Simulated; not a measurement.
## YSb (zincblende) under strain

YSb (zincblende), relaxed with r2SCAN in a plane-wave code. It is cubic, F-43m (No. 216); conventional cell a = 6.937 Å, 41.72 Å³ an atom. Y has 4 Sb at 3.00 Å; Sb has 4 Y at 3.00 Å.

The axes x, y and z are those of this cell:
```
Y Sb
1.0
     0.00000    3.46826    3.46826
     3.46826    0.00000    3.46826
     3.46826    3.46826    0.00000
Y Sb
1 1
Direct
  0.00000 0.00000 0.00000
  0.25000 0.25000 0.25000
```

Unstrained: PBE gives a direct gap of 1.458 eV at X. The r2SCAN gap is direct at X: 1.752 eV. HSE06 gives a direct gap of 2.101 eV at X. Meshes: PBE 6×6×6, r2SCAN 6×6×6, HSE06 4×4×4. Strains are changes of length per length, and xy shears are angles. After each strain the atoms were relaxed again with r2SCAN within the symmetry that the strain leaves, so tilts or polar shifts that break it weren't tested; points keep the names that they have in the unstrained zone. Spin-unpolarised throughout. Whether this structure exists isn't addressed.

Changes of the least gap in eV (an overlap counts as a negative gap):
```tsv
strain	volume change (%)	space group	PBE	r2SCAN	HSE06	energy rise, r2SCAN (meV/atom)
xy shear, engineering strain (angle) +3.62 %	0.0	Imm2	-0.110	-0.116	-0.127	1.3
epitaxial +2.66 % in the plane normal to [111], free normal strain -4.07 %	+1.1	R3m	-0.087	-0.096	-0.114	6.5
epitaxial +0.86 % in the xy plane, free normal strain -1.56 %	+0.1	I-4m2	-0.060	-0.062	-0.065	0.3
```

Xy shear, engineering strain (angle) +3.62 %. HSE06: the gap goes from 2.101 to 1.974 eV (-0.127 eV). Stress change with r2SCAN, compression positive: xx -0.01, yy -0.01, zz -0.06, xy -0.28 GPa.

Epitaxial +2.66 % in the plane normal to [111], free normal strain -4.07 %. HSE06: the gap goes from 2.101 to 1.987 eV (-0.114 eV). Stress change with r2SCAN, compression positive: xx -0.63, yy -0.63, zz -0.63, xy +0.30, xz +0.30, yz +0.30 GPa.

Epitaxial +0.86 % in the xy plane, free normal strain -1.56 %. HSE06: the gap goes from 2.101 to 2.036 eV (-0.065 eV). Stress change with r2SCAN, compression positive: xx -0.11, yy -0.11, zz 0.00 GPa.

Spin-orbit coupling is left out, which matters wherever the heavy atoms make up the band edges.

The meshes of the hybrids are coarse, so their gaps aren't converged to the digits shown.

Wall time of the runs with 2 atoms in the input: PBE single point (4 runs), 1.7 to 2.7 s each; r2SCAN single point (4 runs), 3.2 to 5.6 s each; HSE06 single point (4 runs), 29 to 39 s each. They ran on 2 to 4 threads of Intel Xeon Platinum 8488C (Sapphire Rapids), where recorded. Launch command of the longest: `dft run input.yaml --threads 2 --pin off --max-ram 2211MiB --backend cpu --events-out ev --progress --plain --runs-dir out`. Each time covers all that its run computed. Some hosts were shared, and the program was a development build.
